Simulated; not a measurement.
Input

```yaml
crystal:
  lattice:
    - [12.0, 0.0, 0.0]
    - [0.0, 12.3, 0.0]
    - [0.0, 0.0, 12.6]
  atoms:
    - { symbol: I, position: [0.5, 0.5, 0.3940549077] }
    - { symbol: I, position: [0.5, 0.5, 0.6059450923] }
hamiltonian:
  xc: r2scan
  pseudopotentials:
    kind: paw_fr
    paw:
      I: "pseudopotentials/I.paw"
basis:
  ecutwfc: 500
  fft_grid_basis: typed
kpoints:
  mp_grid: { grid: [1, 1, 1], shift: [0, 0, 0] }
magnetization:
  noncollinear: true
  spin_orbit: true
scf:
  occupations: { method: fermi_dirac, width: 0.01 }
output:
  write_density: true
  write_potential: true
  elf: true
  volumetric_format: npy
```

Terminal output

```
Engine: dft, x86_64-unknown-linux-gnu
Pseudopotentials: kind: paw_fr
Pseudopotential: I, paw_fr, valence charge 17, recommended cutoff 500 eV (meta_gga) 
Functional definition: r2SCAN
  parameter k0 = 0.174
  parameter k1 = 0.065
  parameter a1 = 4.9479
  exchange = r2scan_x(k0 = k0, k1 = k1, a1 = a1)
  correlation = r2scan_c
non-collinear run that drives no moment, with spin-orbit: no starting moment large enough to seed its density (crystal.atoms[].spin), no starting occupations that ask for one, no magnetisation constraint and no magnetic field, so the semilocal B_xc is pinned to zero
Crystal: 2 atoms, lattice volume = 1859.760 Å³
Basis set: ecut = 500 eV, 47207 PW (Γ), exchange–correlation on 360×360×384 points (64 copies of the dense FFT grid, shifted against one another)
Bands: 42, of which v1, the nominal top of the filled ones, is band 34 counted from 1 (33 counted from 0)
Symmetry: 8 space group operations + 8 with time reversal
Magnetic group: BNS 47.250 (UNI 348), of the structure as read, at distance tolerance 1.2e-4 Å
k-points: 1
Projection manifold: j_resolved (fully-relativistic pseudo-atomic orbitals)
Non-local potential: I, projectors of the file, l = 0: 2, l = 1: 4, l = 2: 4, l = 3: 4
PAW form: soft (Blöchl's): semilocal exchange-correlation on the pseudo side does not see the compensation charge
PAW frozen core: I, regenerated for the run's functional (the file was generated under x = pbe(κ = 0.804, μ = 0.2195149727645171), c = pbe(β = 0.06672455060314922))
PAW one-centre angular grid: I, 590 points (default); XC on 283 of its mesh's 2799 points in the sphere
Initial density: superposition of atomic densities (neutral atoms: chi_scale 0, normalization atom)
Initial wavefunctions: pseudopotential atomic-orbital guess
Functional: x = r2scan, c = r2scan; τ floored in thin density (d = 2e-4 eV/Å³)
iter 1 solved again at ethr=1.72e-3 eV; its pass at ethr=3.10e-3 eV (dr2=5.84e-1 eV) is discarded
SCF iter   1: F=—  HF=-15031.742261 eV  |F-HF|=—  |Δ(HF+E_count)|=         —  Δρ=5.46e-3  dr2=5.82e-1  dr2_τ=9.50e-4  dr2_m=0.00e0 (ungated)  ethr=1.72e-3  |M|=0.00e0 ∫|m|=0.00e0 μB  |m|>n=0.0e0 m-floor=0.0e0 τ_xc=0.0e0  β_m=0.30  ⟨swp⟩=2.0  Hψ=234  notcnv=0
spin=Noncollinear: Resta preconditioning applied to the charge; magnetization (m_x, m_y, m_z) channels mix plain (no charge-response kernel on spin).
SCF iter   2: F=—  HF=-15031.634446 eV  |F-HF|=—  |Δ(HF+E_count)|=   1.08e-1  Δρ=3.62e-3  dr2=2.46e-1  dr2_τ=2.56e-4  dr2_m=0.00e0 (ungated)  ethr=1.71e-3  |M|=0.00e0 ∫|m|=0.00e0 μB  |m|>n=0.0e0 m-floor=0.0e0 τ_xc=0.0e0  β_m=0.58  ⟨swp⟩=3.0  Hψ=26  notcnv=0
SCF iter   3: F=—  HF=-15031.582349 eV  |F-HF|=—  |Δ(HF+E_count)|=   5.21e-2  Δρ=4.16e-4  dr2=2.35e-3  dr2_τ=2.03e-5  dr2_m=0.00e0 (ungated)  ethr=7.25e-4  |M|=0.00e0 ∫|m|=0.00e0 μB  |m|>n=0.0e0 m-floor=0.0e0 τ_xc=0.0e0  β_m=0.63  ⟨swp⟩=4.0  Hψ=37  notcnv=0  defer=4
SCF iter   4: F=—  HF=-15031.583183 eV  |F-HF|=—  |Δ(HF+E_count)|=   8.33e-4  Δρ=1.84e-4  dr2=4.53e-4  dr2_τ=2.16e-6  dr2_m=0.00e0 (ungated)  ethr=6.91e-6  |M|=0.00e0 ∫|m|=0.00e0 μB  |m|>n=0.0e0 m-floor=0.0e0 τ_xc=0.0e0  β_m=0.68  ⟨swp⟩=5.0  Hψ=42  notcnv=0  defer=4
SCF iter   5: F=—  HF=-15031.583434 eV  |F-HF|=—  |Δ(HF+E_count)|=   2.51e-4  Δρ=3.68e-5  dr2=5.22e-5  dr2_τ=4.05e-7  dr2_m=0.00e0 (ungated)  ethr=1.33e-6  |M|=0.00e0 ∫|m|=0.00e0 μB  |m|>n=0.0e0 m-floor=0.0e0 τ_xc=0.0e0  β_m=0.62  ⟨swp⟩=6.0  Hψ=53  notcnv=0  defer=4
SCF iter   6: F=—  HF=-15031.583408 eV  |F-HF|=—  |Δ(HF+E_count)|=   2.57e-5  Δρ=7.55e-6  dr2=9.17e-7  dr2_τ=3.74e-9  dr2_m=0.00e0 (ungated)  ethr=1.54e-7  |M|=0.00e0 ∫|m|=0.00e0 μB  |m|>n=0.0e0 m-floor=0.0e0 τ_xc=0.0e0  β_m=0.73  ⟨swp⟩=3.0  Hψ=44  notcnv=0  defer=4
SCF iter   7: F=-15031.583409 eV  HF=-15031.583409 eV  |F-HF|=6.26e-8  |Δ(HF+E_count)|=   1.08e-6  Δρ=1.37e-6  dr2=2.74e-8  dr2_τ=1.85e-10  dr2_m=0.00e0 (ungated)  ethr=2.94e-10  |M|=0.00e0 ∫|m|=0.00e0 μB  |m|>n=0.0e0 m-floor=0.0e0 τ_xc=0.0e0  ⟨swp⟩=20.0  Hψ=129  notcnv=0
SCF 1 converged in 7 iterations: F = -15031.583409 eV  dr2 = 2.74e-8
WARN: The output density's exchange-correlation potential varies sharply where the density is thin. Do not read a vacuum level from v_tot or v_xc, or from such a field of the output density. On a cell that repeats whose density bears no net charge and no dipole along the vacuum's axis use v_es (v_loc + v_h of the components); under efield.dipole_correction with no amplitude use v_es + v_field, which holds any external_charges[].barrier, or the levels of the report's work_function block, which leave it out; under a non-zero efield.amplitude the vacuum is tilted and has no level; on a cell that repeats and bears such a dipole with no correction it is tilted too, and efield.dipole_correction with no amplitude gives each side of its ramp a level where efield: is served; in a cell that repeats whose density bears a net charge (total_charge, or a fill off its count) it is curved and has none; of a slab under crystal.periodic whose density bears no net charge use v_es, which has a level on each side, short of where the two are joined; of another it falls or rises all the way out and has none; of a slab beside external_charges read slab_vacuum_level instead, which it has where they leave it neutral. The grid or the basis barely resolves most such structure, and the values can differ between equally converged runs; as a rule a tighter scf.convergence.dr2_threshold does not remove it. Where the density itself ripples (under the LDA too) a higher basis.ecutwfc lessens it. The files hold the spikes' plane waves up to the density's cutoff. Files: v_tot_of_output_density and the like, and their columns of v_z.tsv (output.write_potential); v_xc_of_output_density and the like, and their columns of v_comp_z.tsv (output.write_potential_components). Measured: with its Gaussian average of σ = 0.25 Å subtracted twice, the exchange-correlation potential is over 0.1 eV at 11151 of the grid points where the equally averaged density (valence and model cores) is under 1e-3 e/Å³, and 0.529 eV at the most among them, at an averaged density of 8.2e-7 e/Å³. The input density's (outcome.potential() and, of a run that writes arrays, v_tot and v_xc) is over 0.1 eV, so measured, at 10929 points of its own thin density, 0.600 eV at the most. See output.write_potential in the manual, Limitations
SCF converged after 7 iterations
Magnetization: |M| = 0.0000 μB,  M = (+0.0000, +0.0000, +0.0000) μB
Absolute magnetization: 0.0000 μB (∫|m|)
  site 0: m = (+0.0000, +0.0000, +0.0000) μB, |m| = 0.0000 μB  (R = 1.10 Å)
  site 1: m = (+0.0000, +0.0000, +0.0000) μB, |m| = 0.0000 μB  (R = 1.10 Å)
Free energy (F): -15031.583409 eV
Harris-Foulkes:  -15031.583409 eV  (|F-HF|=6.26e-8)
Internal energy: -15031.583409 eV  (E = F + TS)
E sigma→0 (E₀):  -15031.583409 eV
Fermi energy:    -4.776345 eV
--- Per-component energies (eV) ---
  E_band       = -1165.351576
  E_kinetic    = 376.081347
  E_local      = -9764.889597  (includes V_loc(G=0)·N_el)
  E_nonlocal   = -180.702156
  E_hartree    = 4758.931109
  E_xc         = -239.905493
  E_vxc        = -278.228204  (∫ρ·V_xc dr)
  E_paw        = -9652.885293  (= ΣΔE_a)
  E_vpaw       = -853.363759  (= ΣTr[D̂ρ^β])
  E_aug_tail   = -0.000063  (compensation charges beyond the density's cutoff)
  E_vtau       = 17.881569  (kinetic-family band-sum trace: ∫τ·v_τ [+ j·A + Jᵃ·Aᵃ] dr)
  E_ewald      = -328.385737
  E_core_change = 0.172473  (= ΣΔE_core)
  E_smearing   = -0.000000  (= −TS)
  E_closure    = -0.000000  (closes the sum)
  Σ components = -15031.583409   (vs F -15031.583409, Δ=0.00e0)
--- Band table (eV) ---
  k-point 0: bands = ["-52.2035", "-52.2035", "-52.1690", "-52.1690", "-51.8529", "-51.8529", "-51.8451", "-51.8451", "-50.5256", "-50.5256", "-50.4658", "-50.4658", "-50.3423", "-50.3423", "-50.3151", "-50.3151", "-50.0472", "-50.0472", "-50.0436", "-50.0436", "-19.0349", "-19.0349", "-16.6675", "-16.6675", "-9.5632", "-9.5632", "-8.1073", "-8.1073", "-7.4448", "-7.4448", "-6.3385", "-6.3385", "-5.7095", "-5.7095", "-3.8432", "-3.8432", "0.2216", "0.2216", "1.0335", "1.0335", "1.2679", "1.2679"]
```

Launched by

```sh
dft run input.yaml --threads 2 --pin off --max-ram 6144MiB --backend cpu --events-out ev --progress --plain --runs-dir out
```

On 2 threads of Intel(R) Xeon(R) Platinum 8259CL CPU @ 2.50GHz (Skylake/Cascade Lake) (shared host) this took about 110 s of wall time and 200 s of CPU time.
